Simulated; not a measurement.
Input

```yaml
crystal:
  lattice:
    - [14.0, 0.0, 0.0]
    - [0.0, 14.4, 0.0]
    - [0.0, 0.0, 14.8]
  atoms:
    - { symbol: W, position: [0.5, 0.5, 0.5], spin: 6.0 }
  symmetry: { detect: false, time_reversal: true }
hamiltonian:
  xc: r2scan
  pseudopotentials:
    kind: paw
    paw:
      W: "pseudopotentials/W.paw"
basis:
  ecutwfc: 500
  fft_grid_basis: typed
kpoints:
  mp_grid: { grid: [1, 1, 1], shift: [0, 0, 0] }
magnetization:
  spin_polarized: true
scf:
  occupations: { method: fermi_dirac, width: 0.01 }
```

and its output:

```
Warning: where an SCF of this run starts from atoms to list the orders of its open shells, W (site 0, from 0) starts with 4.00 μB on its 5d shell, in the place of the 6.00 μB that the deck gives it: its open shells can hold no more by Hund's first rule. To start from spheres of the given moment, type scf.initial_density.shell_occupations: []
Engine: dft, aarch64-unknown-linux-gnu
Pseudopotentials: kind: paw
Pseudopotential: W, paw, valence charge 14, recommended cutoff 500 eV (meta_gga) 
Functional definition: r2SCAN
  parameter k0 = 0.174
  parameter k1 = 0.065
  parameter a1 = 4.9479
  exchange = r2scan_x(k0 = k0, k1 = k1, a1 = a1)
  correlation = r2scan_c
Crystal: 1 atoms, lattice volume = 2983.680 Å³
Basis set: ecut = 500 eV, 75747 PW (Γ), exchange–correlation on 432×432×432 points (64 copies of the dense FFT grid, shifted against one another)
Bands: 14, of which v1, the nominal top of the filled ones, is band 7 counted from 1 (6 counted from 0)
Symmetry: 1 space group operations
k-points: 1
Non-local potential: W, projectors of the file, l = 0: 3, l = 1: 2, l = 2: 2, l = 3: 1
PAW form: soft (Blöchl's): semilocal exchange-correlation on the pseudo side does not see the compensation charge
PAW frozen core: W, regenerated for the run's functional (the file was generated under x = pbe(κ = 0.804, μ = 0.2195149727645171), c = pbe(β = 0.06672455060314922))
PAW one-centre angular grid: W, 590 points (default); XC on 160 Gauss nodes
Initial density: superposition of atomic densities (neutral atoms: chi_scale 0, normalization atom)
Starting moments: Σ|m| = 6 μB on 1 of 1 site
Initial wavefunctions: pseudopotential atomic-orbital guess
Functional: x = r2scan, c = r2scan; τ floored in thin density (d = 2e-4 eV/Å³)
iter 1 solved again at ethr=2.75e-3 eV; its pass at ethr=3.10e-3 eV (dr2=3.86e-1 eV) is discarded
SCF iter   1: F=—  HF=-10387.937818 eV  |F-HF|=—  |Δ(HF+E_count)|=         —  Δρ=3.43e-3 (↑3.43e-3 ↓1.84e-3)  dr2=4.66e-1  dr2_τ=1.94e-2  dr2_m=1.50e-1  M=5.275 μB ∫|m|=5.278 μB  β_m=0.94  ethr=2.75e-3  ⟨swp⟩=2.0  Hψ=240  notcnv=0
Mixer restart at iter 1: flushing history
spin=Collinear: Resta preconditioning applied to the charge; magnetization (m = ρ↑ − ρ↓) channel mixes plain (no charge-response kernel on spin).
SCF iter   2: F=—  HF=-10387.909270 eV  |F-HF|=—  |Δ(HF+E_count)|=   2.85e-2  Δρ=3.03e-3 (↑3.03e-3 ↓1.27e-3)  dr2=7.91e-1  dr2_τ=9.53e-3  dr2_m=5.54e-2  M=5.947 μB ∫|m|=5.949 μB  β_m=0.55  ethr=2.75e-3  ⟨swp⟩=3.5  Hψ=57  notcnv=0  κ⁻¹=1.0e0(r=1)
SCF iter   3: F=—  HF=-10387.753393 eV  |F-HF|=—  |Δ(HF+E_count)|=   1.56e-1  Δρ=2.66e-3 (↑2.66e-3 ↓1.05e-3)  dr2=3.03e-1  dr2_τ=5.92e-3  dr2_m=7.45e-2  M=4.633 μB ∫|m|=4.637 μB  β_m=1.00  ethr=2.75e-3  ⟨swp⟩=3.5  Hψ=63  notcnv=0  κ⁻¹=1.0e0(r=1)
...
SCF iter  12: F=—  HF=-10389.332232 eV  |F-HF|=—  |Δ(HF+E_count)|=   9.36e-7  Δρ=2.37e-6 (↑2.37e-6 ↓2.27e-6)  dr2=1.53e-7  dr2_τ=3.06e-8  dr2_m=9.67e-9  M=6.000 μB ∫|m|=6.002 μB  β_m=1.00  ethr=6.22e-9  ⟨swp⟩=2.0  Hψ=61  notcnv=0  defer=3  κ⁻¹=3.9e-7(r=7)
SCF iter  13: F=—  HF=-10389.332212 eV  |F-HF|=—  |Δ(HF+E_count)|=   2.04e-5  Δρ=1.69e-6 (↑1.69e-6 ↓5.78e-7)  dr2=1.43e-7  dr2_τ=5.61e-9  dr2_m=2.60e-8  M=6.000 μB ∫|m|=6.002 μB  β_m=1.00  ethr=1.09e-9  ⟨swp⟩=4.0  Hψ=76  notcnv=0  defer=3  κ⁻¹=5.7e-8(r=8)
SCF iter  14: F=—  HF=-10389.332227 eV  |F-HF|=—  |Δ(HF+E_count)|=   1.57e-5  Δρ=8.96e-8 (↑8.88e-8 ↓8.96e-8)  dr2=6.54e-10  dr2_τ=6.47e-11  dr2_m=1.91e-11  M=6.000 μB ∫|m|=6.002 μB  β_m=1.00  ethr=1.02e-9  ⟨swp⟩=4.5  Hψ=68  notcnv=0  defer=3  κ⁻¹=1.2e-8(r=8)
iter 15 met the thresholds in force, and the SCF goes on: an eigenvalue changes by 18.01 meV, over its tolerance of 10.00 meV (output.eigenvalues, Limitations)
SCF iter  15: F=-10389.332228 eV  HF=-10389.332228 eV  |F-HF|=2.16e-9  |Δ(HF+E_count)|=   6.80e-7  Δρ=5.36e-8 (↑5.36e-8 ↓5.20e-8)  dr2=7.41e-11  dr2_τ=1.84e-11  dr2_m=1.19e-11  M=6.000 μB ∫|m|=6.002 μB  β_m=1.00  ethr=4.67e-12  ⟨swp⟩=1.0  Hψ=91  notcnv=0  κ⁻¹=2.8e-8(r=8)
iter 16 met the thresholds in force, and the SCF goes on: an eigenvalue changes by 16.78 meV, over its tolerance of 10.00 meV (output.eigenvalues, Limitations)
SCF iter  16: F=-10389.332228 eV  HF=-10389.332228 eV  |F-HF|=7.17e-10  |Δ(HF+E_count)|=   1.28e-9  Δρ=3.59e-8 (↑3.59e-8 ↓2.99e-8)  dr2=5.33e-11  dr2_τ=6.95e-12  dr2_m=2.71e-12  M=6.000 μB ∫|m|=6.002 μB  β_m=1.00  ethr=1.00e-12  ⟨swp⟩=1.0  Hψ=74  notcnv=0
Mixer restart at iter 16: flushing history
SCF iter  17: F=-10389.332228 eV  HF=-10389.332228 eV  |F-HF|=2.73e-11  |Δ(HF+E_count)|=  5.78e-10  Δρ=2.15e-8 (↑1.68e-8 ↓2.15e-8)  dr2=4.85e-11  dr2_τ=3.47e-12  dr2_m=3.97e-12  M=6.000 μB ∫|m|=6.002 μB  ethr=1.00e-12  ⟨swp⟩=1.0  Hψ=86  notcnv=0
SCF 1 converged in 17 iterations: F = -10389.332228 eV  dr2 = 4.85e-11
iteration 17: the least curvature of the free energy that was read at this close is 0.616 (0.767 in the run's own bands): not negative
at 1 of the mixer's solves, the last at iteration 3, it left a direction of its history that read negative out of its fit and stepped the other way along it
this state was not tested for a lower state beside it, because the mixer in use, unlike msr1, does not test its closes by its own steps (another_mixer; see scf.mixing.algorithm and scf.lower_state_search)
SCF converged after 17 iterations
an eigenvalue changed by more than its tolerance at an iteration that met the thresholds in force, so the SCF went on 2 times, its first undamped step at iteration 16: the last check found none over its tolerance
Magnetization: 6.0000 μB (10.0000 up, 4.0000 down)
Absolute magnetization: 6.0020 μB (∫|ρ↑−ρ↓|, with the PAW one-centre terms)
Spin contamination: 0.0031 ħ² per cell (⟨S²⟩ above its minimum at these occupations)
Per-site moments (μB) at R_I (Å): [(5.999961205543123, 5.775)]
Free energy (F): -10389.332228 eV
Harris-Foulkes:  -10389.332228 eV  (|F-HF|=2.73e-11)
Internal energy: -10389.332228 eV  (E = F + TS)
E sigma→0 (E₀):  -10389.332228 eV
Fermi energy:    -2.765646 eV
--- Per-component energies (eV) ---
  E_band       = -430.976341
  E_kinetic    = 452.570484
  E_local      = -2949.752323  (includes V_loc(G=0)·N_el)
  E_nonlocal   = 9.661705
  E_hartree    = 1217.946993
  E_xc         = -245.076839
  E_vxc        = -259.575440  (∫ρ·V_xc dr)
  E_paw        = -8596.192553  (= ΣΔE_a)
  E_vpaw       = -136.847557  (= ΣTr[D̂ρ^β])
  E_aug_tail   = -0.000051  (compensation charges beyond the density's cutoff)
  E_vtau       = 17.072708  (kinetic-family band-sum trace: ∫τ·v_τ [+ j·A + Jᵃ·Aᵃ] dr)
  E_ewald      = -277.901696
  E_core_change = -0.587949  (= ΣΔE_core)
  E_smearing   = -0.000000  (= −TS)
  E_closure    = 0.000000  (closes the sum)
  Σ components = -10389.332228   (vs F -10389.332228, Δ=0.00e0)
--- Band table (eV) ---
  k-point 0 ↑: bands = ["-78.7292", "-42.8716", "-42.8716", "-42.8716", "-5.9913", "-4.1732", "-4.1732", "-4.1732", "-4.1732", "-4.1732", "-1.0860", "-1.0853", "-1.0844", "0.0741"]
  k-point 0 ↓: bands = ["-76.7805", "-39.9982", "-39.9982", "-39.9982", "-1.3742", "0.2410", "0.4119", "0.4121", "0.4215", "0.4218", "0.4220", "0.6919", "0.7204", "0.7511"]
```

Launched by

```sh
dft run input.yaml --threads 4 --pin off --max-ram 8192MiB --backend cpu --events-out ev --progress --plain --runs-dir out
```

On 4 threads of Arm Neoverse V1 (shared host) this took about 600 s of wall time and 2400 s of CPU time, with 5.8 GiB at the peak.
